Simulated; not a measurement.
A relaxed cell of TaSe2 is given with its symmetry left out. The cell was found from a structure generator's guess, not taken from experiment.

The calculation used DFT PBE, scalar-relativistic, plane waves, PAW. Cutoff 420 eV, Γ-centred mesh, Gaussian smearing, no spin polarisation.

This is a two-dimensional sheet: the third axis spans vacuum and isn't periodic.

```cif
data_structure
_symmetry_space_group_name_H-M 'P 1'
_symmetry_Int_Tables_number 1
_cell_length_a 3.4717
_cell_length_b 3.4717
_cell_length_c 30.3362
_cell_angle_alpha 90.000
_cell_angle_beta 90.000
_cell_angle_gamma 120.000
_cell_volume 316.65
loop_
_atom_site_label
_atom_site_type_symbol
_atom_site_fract_x
_atom_site_fract_y
_atom_site_fract_z
_atom_site_occupancy
Ta1 Ta 0.66667 0.33333 0.30060 1
Se1 Se 0.33333 0.66667 0.35584 1
Se2 Se 0.33333 0.66667 0.24537 1
```

Energies over the elements count from the elements' standard structures at the same level, with no fitted energy shifts.

Q: What layer group does it have?

A: p-6m2 (No. 78). In-plane cell: a = 3.472 Å, b = 3.472 Å, γ = 120.0°, thickness 3.35 Å between the outermost nuclei. Ta at height 1.68 Å has 6 Se at 2.61 Å; Se at height 3.35 Å has 3 Ta at 2.61 Å.

Q: How far does it lie from the elements in energy?

A: −0.82 eV/atom. A negative formation energy is needed for stability but isn't enough: competing phases decide.

Q: Is it a metal?

A: Yes, bands cross the Fermi level on the 18×18×1 mesh.

The last run used an 18×18×1 mesh for its 3-atom cell and Gaussian smearing of 0.10 eV. These runs have no spin–orbit coupling, which can matter for Ta. An odd number of electrons in the primitive cell allows no gap without spin; a larger cell or a magnetic state could open one. The cell is a metal run without spin; a magnetic state may lie lower. The reference form of Se is held partly by dispersion forces, which this level lacks. Symmetry constrained the relaxation, so the result can be a saddle point.

Wall times with 3 atoms in the input, where recorded: PBE single point (3 runs), 5.5 to 28 s each; PBE cell relaxation, 85 s. They ran on one thread of Arm Neoverse V2. Launch command: `dft run input.yaml --threads 1 --pin off --max-ram 3072MiB --backend cpu --events-out ev --progress --plain --runs-dir out`. The times give a sense of scale, and aren't a controlled comparison. The hosts were shared with other jobs. The program was a development build.
